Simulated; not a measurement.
Computed with DFT PBE, scalar-relativistic, plane waves, PAW, and for the lanthanide a 4f-in-core norm-conserving potential. Cutoff 690 eV, Γ-centred meshes of about 0.25 Å⁻¹ or finer for metals and 0.3 Å⁻¹ for insulators (2π included), Gaussian smearing. No spin polarisation.

This relaxed Sm3Ta cell comes from a structure search over trial cells.

```xyz
4
Lattice="3.3340 0.0000 0.0000 0.0000 3.3340 0.0000 0.0000 0.0000 10.3552" Properties=species:S:1:pos:R:3 pbc="T T T"
Sm    1.6670    1.6670    8.1484
Sm    0.0000    0.0000    5.1776
Sm    1.6670    1.6670    2.2067
Ta    0.0000    0.0000    0.0000
```

Wave vectors count in units of this cell's reciprocal vectors.

Question: Is this structure dynamically stable?

Answer: No. The phonons on a 2×2×1 q mesh of the computed 4-atom cell go imaginary, to 71i cm⁻¹ at q = (0.00, -0.50, 0.00). (Phonon run: 10×10×4 k mesh, Gaussian smearing of 0.10 eV.) With atoms moved at random and symmetry off, it falls by 50 meV/atom into Pmmm (No. 47). Conventional cell: a = 3.446 Å, b = 7.041 Å, c = 9.661 Å. Sm on a site of symmetry mm2 is surrounded by 4 Ta at 3.18 Å and 8 Sm at 3.45–3.59 Å; Sm on a second site of symmetry mm2 is surrounded by 4 Ta at 3.33 Å and 9 Sm at 3.45–3.83 Å; around Sm on a site of symmetry m2m lie 1 Sm at 3.24 Å, 6 Sm at 3.45–3.59 Å and 5 Sm at 3.81–3.83 Å; around Ta lie 1 Ta at 2.66 Å, 8 Sm at 3.18–3.33 Å and 2 Ta at 3.45 Å.

```cif
data_structure
_symmetry_space_group_name_H-M 'Pmmm'
_symmetry_Int_Tables_number 47
_cell_length_a 3.4455
_cell_length_b 7.0415
_cell_length_c 9.6612
_cell_angle_alpha 90.000
_cell_angle_beta 90.000
_cell_angle_gamma 90.000
_cell_volume 234.40
loop_
_atom_site_label
_atom_site_type_symbol
_atom_site_symmetry_multiplicity
_atom_site_Wyckoff_symbol
_atom_site_fract_x
_atom_site_fract_y
_atom_site_fract_z
_atom_site_occupancy
Sm1 Sm 2 r 0.00000 0.50000 0.25987 1
Sm2 Sm 2 q 0.00000 0.00000 0.31195 1
Sm3 Sm 2 o 0.50000 0.77025 0.00000 1
Ta1 Ta 2 p 0.50000 0.31135 0.50000 1
```

Spin–orbit coupling, which can matter for Ta, is left out. Phonons of metals hang on the k mesh and the smearing.

The lanthanide is trivalent by construction, without f bands, f moments or other valences.

Wall times, where recorded: PBE cell relaxation (2 runs, 4 to 8 atoms), 1.9 to 7.9 min each on one thread; PBE phonon run, 5.5 min on 3 threads. They ran on Intel Xeon 6975P-C (Granite Rapids). Launch command of the longest: `dft run input.yaml --threads 1 --pin off --max-ram 2816MiB --backend cpu --events-out ev --progress --plain --runs-dir out`. The times give a sense of scale, and aren't a controlled comparison. The hosts were shared with other jobs. The program was a development build.
